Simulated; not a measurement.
The calculation used DFT PBE, scalar-relativistic, plane waves, PAW. Settings: cutoff 420 eV, Γ-centred meshes spaced at most about 0.3 Å⁻¹, and about 0.25 Å⁻¹ or finer for metals (2π included), Gaussian smearing. Spin is collinear in cells that carry moments; the others ran without spin or lost their moments.

Temperature and zero-point effects are left out.

Two forms of TiRuO4 were relaxed alike.

A. (no moments)

Space group I-4m2 (No. 119). a = 3.780 Å, b = 3.780 Å, c = 10.132 Å, α = 90.00°, β = 90.00°, γ = 90.00°
```
atom  site  symmetry       x       y       z
  Ti    2a      -4m2  0.0000  0.0000  0.0000
  Ru    2c      -4m2  0.0000  0.5000  0.2500
   O    4f      2mm.  0.0000  0.5000  0.4533
   O    4e      2mm.  0.0000  0.0000  0.2004
```

B. (parallel moments up to 0.8 μB)

Space group Cmmm (No. 65). a = 6.546 Å, b = 6.661 Å, c = 2.969 Å, α = 90.00°, β = 90.00°, γ = 90.00°
```csv
atom,site,symmetry,x,y,z
Ti,2b,mmm,0.5000,0.0000,0.0000
Ru,2d,mmm,0.0000,0.0000,0.5000
O,4h,2mm,0.3055,0.0000,0.5000
O,4i,m2m,0.5000,0.3015,0.0000
```

Question: Which is lower in energy, and by how much?

Answer: B is lower, by 65 meV/atom. A has Ti and Ru ordered on anatase sites, space group I-4m2 (No. 119), 12.1 Å³/atom and no gap on its mesh; B has Ti and Ru ordered on rutile sites, space group Cmmm (No. 65), 10.8 Å³/atom and no gap. Their magnetic states differ too, which can make part of the margin. The denser one is the lower, and pressure would at first widen the difference. In A, Ti has 6 O at 1.95–2.03 Å and 4 Ru at 3.16 Å; around Ru lie 6 O at 1.96–2.06 Å and 4 Ti at 3.16 Å; around O on its first site lie 2 Ti at 1.95 Å and 1 Ru at 2.06 Å; 1 more site not described. In B, Ti has 6 O at 1.96–2.01 Å; Ru is surrounded by 6 O at 1.99–2.00 Å; around O on a site of symmetry 2mm lie 2 Ti at 1.96 Å and 1 Ru at 2.00 Å; 1 more site not described. Both come from invented guesses. Checks on B: imaginary modes at Γ (to 102i cm⁻¹).

The magnetic state reached may not be the lowest. Cells relaxed within their symmetry can be saddle points. Some candidate types were left out of the draw beforehand, so a known form may be missing.
